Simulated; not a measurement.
These are results of DFT PBE, scalar-relativistic, plane waves, PAW, and for the lanthanide a 4f-in-core norm-conserving potential, in the program, not measurements. All cells share a 690 eV cutoff and Γ-centred k meshes spaced at most about 0.3 Å⁻¹ (about 0.25 or finer for metals, 2π included). No cell keeps a magnetic moment.

These are static total energies at zero pressure.

Compare these two cells of SmNbS3, each relaxed at this level.

A.

```xyz
5
Lattice="4.7701 0.0000 0.0000 0.0000 4.7701 0.0000 0.0000 0.0000 4.7701" Properties=species:S:1:pos:R:3 pbc="T T T"
Sm    0.0000    0.0000    0.0000
Nb    2.3851    2.3851    2.3851
S     0.0000    2.3851    2.3851
S     2.3851    0.0000    2.3851
S     2.3851    2.3851    0.0000
```

B.

```xyz
5
Lattice="4.8399 0.0000 0.0000 0.0000 4.8399 0.0000 0.0000 0.0000 4.9522" Properties=species:S:1:pos:R:3 pbc="T T T"
Sm    2.4199    2.4199    4.1427
Nb    0.0000    0.0000    2.7966
S     0.0000    2.4199    2.7249
S     0.0000    0.0000    0.2969
S     2.4199    0.0000    2.7249
```

Question: Which would you expect to be lower, and how large is the difference?

Answer: B is lower, by 131 meV/atom. A has the cubic perovskite type, space group Pm-3m (No. 221), 21.7 Å³/atom and no gap on its mesh; B has space group P4mm (No. 99), 23.2 Å³/atom and no gap. Counting S atoms around Nb and Sm (those within 1.25 times the shortest such distance or 1.15 times the sum of covalent radii, 1.27 where that leaves under three), A has Sm 12, Nb 6 and B has Sm 4, Nb 6. The lower one is the more open, so pressure narrows the difference. In A, around Sm lie 12 S at 3.37 Å; around Nb lie 6 S at 2.39 Å; S has 2 Nb at 2.39 Å, 4 Sm at 3.37 Å and 8 S at 3.37 Å. In B, Sm has 4 S at 2.80 Å, 4 S at 3.60 Å and 4 Nb at 3.68 Å; Nb has 6 S at 2.42–2.50 Å and 4 Sm at 3.68 Å; around S on a site of symmetry 2mm lie 2 Nb at 2.42 Å and 2 Sm at 2.80 Å; 1 more site not described. Both come from invented guesses.

Cells relaxed within their symmetry can be saddle points.

The lanthanide is trivalent by construction, without f bands, f moments or other valences.
